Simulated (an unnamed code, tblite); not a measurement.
Bi2O3: GFN1-xTB, run from Python

These are simulated results from tblite 0.8.0, not measurements. The cell was built from a prototype and was relaxed with r2SCAN in plane waves (unnamed code). Not every such cell is a known phase. All runs are without spin polarisation.

The symmetry is P-3m1 (No. 164, trigonal); conventional cell a = 3.861 Å, c = 5.934 Å, 15.32 Å³ an atom. Bi is surrounded by 7 O at 2.29–2.66 Å; O is surrounded by 6 Bi at 2.66 Å; O is surrounded by 4 Bi at 2.29–2.35 Å.

tblite solves periodic systems at the zone centre alone, so the script builds a cluster of 3×3×2 conventional cells (90 atoms), which folds in a coarse mesh of k points.

run.py reads:

```python
import json
from ase import Atoms
from ase.build import make_supercell
from ase.units import Bohr, GPa, Hartree
from tblite.interface import Calculator

atoms = Atoms(['Bi', 'Bi', 'O', 'O', 'O'],
              cell=[[3.86101863, 0.0, 0.0], [-1.93050931, 3.34374022, 0.0], [0.0, 0.0, 5.93390488]],
              scaled_positions=[[0.333333333, 0.666666667, 0.244339181], [0.666666667, 0.333333333, 0.755660819], [0.0, 0.0, 0.0], [0.333333333, 0.666666667, 0.6310923], [0.666666667, 0.333333333, 0.3689077]],
              pbc=True)
cluster = make_supercell(atoms, [[3, 0, 0], [0, 3, 0], [0, 0, 2]])
calc = Calculator('GFN1-xTB', cluster.numbers, cluster.positions / Bohr, lattice=cluster.cell[:] / Bohr, periodic=cluster.pbc)
calc.set('temperature', 0.02 / Hartree)
calc.set('max-iter', 150)
res = calc.singlepoint()
levels = res.get('orbital-energies') * Hartree
nv = round(res.get('orbital-occupations').sum() / 2)
cells = len(cluster) // len(atoms)
out = {'energy_per_cell': res.get('energy') * Hartree / cells, 'homo': levels[nv - 1], 'lumo': levels[nv],
       'stress': (-res.get('virial') * Hartree / cluster.get_volume() / GPa).tolist(), 'charges': res.get('charges')[:len(atoms)].tolist(), 'electrons': 2 * nv / cells}
json.dump(out, open('results.json', 'w'))
for key, value in out.items():
    print(key, value)
```

Command: `python run.py`.

What it printed:

```
------------------------------------------------------------
  cycle        total energy    energy error   density error
------------------------------------------------------------
      1     -292.1496253242  -2.9156707E+02   1.5637336E+00
      2     -326.4845078394  -3.4334883E+01   5.0176775E-01
      3     -330.0187616341  -3.5342538E+00   4.0887610E-01
      4     -333.5820067317  -3.5632451E+00   9.8555560E-02
      5     -333.4583680073   1.2363872E-01   8.6578432E-02
      6     -333.5117762954  -5.3408288E-02   9.7184905E-02
      7     -333.7048818292  -1.9310553E-01   2.6623104E-02
      8     -333.7200169268  -1.5135098E-02   5.2039142E-03
      9     -333.7206160605  -5.9913376E-04   6.1095004E-04
     10     -333.7206240469  -7.9863923E-06   1.3209850E-04
     11     -333.7206237844   2.6251882E-07   1.7540168E-04
     12     -333.7206244145  -6.3015591E-07   5.8721159E-05
     13     -333.7206244912  -7.6700019E-08   6.9905025E-06
------------------------------------------------------------

energy_per_cell -504.5000409624589
homo -15.09932355015896
lumo -12.732060704671134
stress [[-8.489797084105438, -0.001248654808721304, 5.477453280123903e-06], [-0.001248654808721583, -8.49123875522226, -1.724801567976892e-05], [5.4774532800737e-06, -1.724801567986287e-05, -8.712729379828525]]
charges [0.947648714650436, 0.9476319745579449, -0.7604086114060764, -0.567429509441348, -0.5674336767669244]
electrons 28.0
```

The cycle table is in hartree for the whole cluster, and the lines after it are in eV (the energy for one cell). The printed stress is in GPa and positive in compression, and the pressure is its mean diagonal.

GFN1-xTB gives a gap of 2.37 eV. On the same cell, plane-wave PBE (unnamed code, 12×12×4 k points and the special points) gives a gap of 1.14 eV and r2SCAN a gap of 1.48 eV; on shared hosts these took about 10 and 26 core-seconds on the 5-atom cell. Spin-orbit coupling, left out in all these runs, can cut or reorder the gap by tenths of an eV, up to about 1 eV with Pb or Bi. xTB was fitted to molecules, so gaps, charges and pressures of solids can be far off, and the gap also depends on the size of the cluster.

The same script was run on cells scaled at fixed shape and fractional coordinates:

```csv
volume (Å³/atom),energy (meV/atom),"pressure (GPa, positive in compression)",gap (eV)
13.48,27.1,16.40,2.94
14.40,-21.8,1.59,2.63
15.32,0.0,-8.56,2.37
16.24,70.3,-15.50,2.14
17.16,173.7,-20.22,1.95
```

A Birch-Murnaghan fit puts the minimum at 14.53 Å³/atom, 5.2 % below the given cell, with a bulk modulus of 183 GPa at fixed shape.

xTB was fitted mostly to molecules, and a small cluster samples few k points, so gaps, pressures and kinks along a curve can be far from a solid's.

Spin-orbit coupling is left out; in compounds of Pb, Bi, Tl or Hg it can lower a gap by up to about 1 eV, split its edges or invert the bands.
